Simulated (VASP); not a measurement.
Wanted: the native input for a VASP 6.6.1 run.

- Task: single point
- Functional: r2SCAN
- Potentials or basis: VASP PAW PBE potentials, release 64 (Zr_sv, S)
- Cutoff: 520 eV
- k mesh: 8 × 8 × 8
- Occupations: fermi-dirac, width 0.02 eV
- Spin: no spin polarisation
- Dipole correction: no
- Further INCAR settings: ALGO = Normal; EDIFF = 1e-06; NBANDS = 19

Crystal: ZrS2.

```xyz
3
Lattice="0.0000 3.0189 3.1284 3.0189 0.0000 3.1284 3.0189 3.0189 0.0000" Properties=species:S:1:pos:R:3 pbc="T T T"
Zr    0.0000    0.0000    0.0000
S     1.5094    1.5094    1.5642
S     4.5283    4.5283    4.6925
```

The cell was built by a generator and needn't be a form met in nature.

The cell isn't the ideal one: biaxial_xy strain -3.5%.

These files were run (other wordings do the same):

POSCAR

```
ZrS2
1.0
    0.0000000000      3.0188716377      3.1283643914
    3.0188716377      0.0000000000      3.1283643914
    3.0188716377      3.0188716377      0.0000000000
Zr S
1 2
Direct
    0.0000000000      0.0000000000      0.0000000000
    0.2500000000      0.2500000000      0.2500000000
    0.7500000000      0.7500000000      0.7500000000
```

INCAR.step1

```
  ALGO = Normal
  EDIFF = 1E-4
  ENCUT = 520
  GGA = PE
  ISMEAR = -1
  LASPH = T
  LCHARG = F
  LREAL = F
  LWAVE = T
  NBANDS = 19
  NELM = 100
  PREC = Accurate
  SIGMA = 0.02
```

INCAR.step2

```
  ALGO = Normal
  EDIFF = 1E-6
  ENCUT = 520
  ISIF = 2
  ISMEAR = -1
  ISTART = 1
  LASPH = T
  LCHARG = F
  LMIXTAU = T
  LREAL = F
  LWAVE = F
  METAGGA = R2SCAN
  NBANDS = 19
  NELM = 100
  PREC = Accurate
  SIGMA = 0.02
```

KPOINTS

```
k-points
0
Gamma
  8 8 8
```

Potentials or basis: VASP PAW PBE potentials, release 64 (Zr_sv, S).

Run with:

```sh
$ cat potpaw_PBE.64/Zr_sv/POTCAR potpaw_PBE.64/S/POTCAR > POTCAR
$ cp INCAR.step1 INCAR
$ mpirun -np 1 vasp_std > vasp.out
$ cp INCAR.step2 INCAR
$ mpirun -np 1 vasp_std > vasp.out
```

It gave:

```
Pressure               : 8.9 GPa
Band gap on the k mesh : none (metal or under the smearing width)
```

Caveat: the PAW data sets were made with another functional, which shifts forces and pressure a little.

Run time: 120 s on 1 thread of Intel(R) Xeon(R) Platinum 8259CL CPU @ 2.50GHz (Skylake/Cascade Lake), with other jobs on the host, peak memory 0.22 GiB.
